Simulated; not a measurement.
# Si₃N₂ under compression: one row to predict

The structure comes from a proposed guess, relaxed at this level; another structure or a mixture of phases may lie lower.

Theory: DFT PBE, scalar-relativistic, plane waves, PAW. Settings of the last relaxation (10-atom cell): 420 eV, 6×6×6 k points, Gaussian smearing of 0.02 eV, no spin polarisation.

```
Si N
1.0
     5.67603   -2.64991    0.00000
     5.67603    2.64991    0.00000
     0.00000    0.00000    4.66997
Si N
6 4
Direct
  0.64664 0.99088 0.77898
  0.00912 0.35336 0.77898
  0.99088 0.64664 0.27898
  0.35336 0.00912 0.27898
  0.38659 0.61341 0.20797
  0.61341 0.38659 0.70797
  0.33730 0.07543 0.64353
  0.92457 0.66270 0.64353
  0.07543 0.33730 0.14353
  0.66270 0.92457 0.14353
```

The cell was set to several volumes, with shape and atoms relaxed at each where symmetry leaves them free. Pressure is positive in compression, and energies count from the lowest row.

```csv
row,V (Å³/atom),P (GPa),ΔE (meV/atom),gap on mesh (eV)
1,12.362,13.63,66.2,1.30
2,12.784,?,?,?
3,13.205,6.03,15.3,1.23
4,13.627,2.86,3.7,1.20
5,14.048,0.00,0.0,1.17
6,14.470,-2.58,3.4,1.13
7,14.891,-4.92,13.3,1.11
8,15.453,-7.68,35.5,1.08
```

Task: Find B = −V·ΔP/ΔV from rows 4 and 6 and from rows 1 and 3, and from the two its slope B′ and its value B0 at zero pressure.

Result: Rows 4 and 6 give −(13.627 + 14.470)/2 × (-2.58 − (2.86))/(14.470 − 13.627) = 90.7 GPa at a mean pressure of 0.14 GPa. Rows 1 and 3 give −(12.362 + 13.205)/2 × (6.03 − (13.63))/(13.205 − 12.362) = 115.2 GPa at a mean pressure of 9.83 GPa. So B′ = (115.2 − 90.7)/(9.83 − (0.14)) = 2.53 and B0 = 90.7 − 2.53 × (0.14) = 90.3 GPa. A third-order Birch–Murnaghan fit to all the energies gives B0 = 90.8 GPa and B′ = 2.6.

Task: Estimate the pressure and energy of row 2.

Result: From row 5, V0 = 14.048 × (1 + (0.00)/90.3) = 14.048 Å³/atom. Murnaghan's form P = (B0/B′)·[(V0/V)^B′ − 1] gives (90.3/2.53) × [(14.048/12.784)^2.53 − 1] = 9.62 GPa; the computed pressure is 9.60 GPa, so the estimate is off by +0.02 GPa. The work of compression from row 3, with the mean of the two pressures, gives ΔE = 15.3 + (9.62 + 6.03)/2 × (13.205 − 12.784)/160.2 × 1000 = 35.9 meV/atom (1 eV/Å³ = 160.2 GPa); the computed value is 35.8 meV/atom.

Task: Fit the gap against pressure through the other rows and estimate it at the computed pressure of row 2.

Result: Over the 7 rows the mean pressure is 1.0486 GPa and the mean gap is 1.174 eV. The sums of products of deviations are S_xx = 312.5 and S_xy = 3.278, so the slope is 3.278/312.5 = 0.01049 (r = 1.00, rms misfit 0.01 eV). At 9.60 GPa the line gives 1.174 + (0.01049) × (9.60 − 1.0486) = 1.26 eV. The computed value is 1.27 eV, so the line is off by -0.01 eV, about as much as the largest miss among the fitted rows (0.01 eV).

Kohn–Sham gaps at this level usually fall short of measured ones. All volumes keep the k mesh of the relaxed cell. A later test with randomly moved atoms came back to the same energy, though modes that don't fit the test's cell weren't probed.

Wall times with 10 atoms in the input, where recorded: PBE cell relaxation (2 runs), 87 s to 2.4 min each; PBE fixed-volume relaxation (7 runs), 2.3 to 2.8 min each. They ran on one thread of Arm Neoverse V1. Launch command: `dft run input.yaml --threads 1 --pin off --max-ram 2560MiB --backend cpu --events-out ev --progress --plain --runs-dir out`. The times give a sense of scale, and aren't a controlled comparison. The hosts were shared with other jobs. The program was a development build.
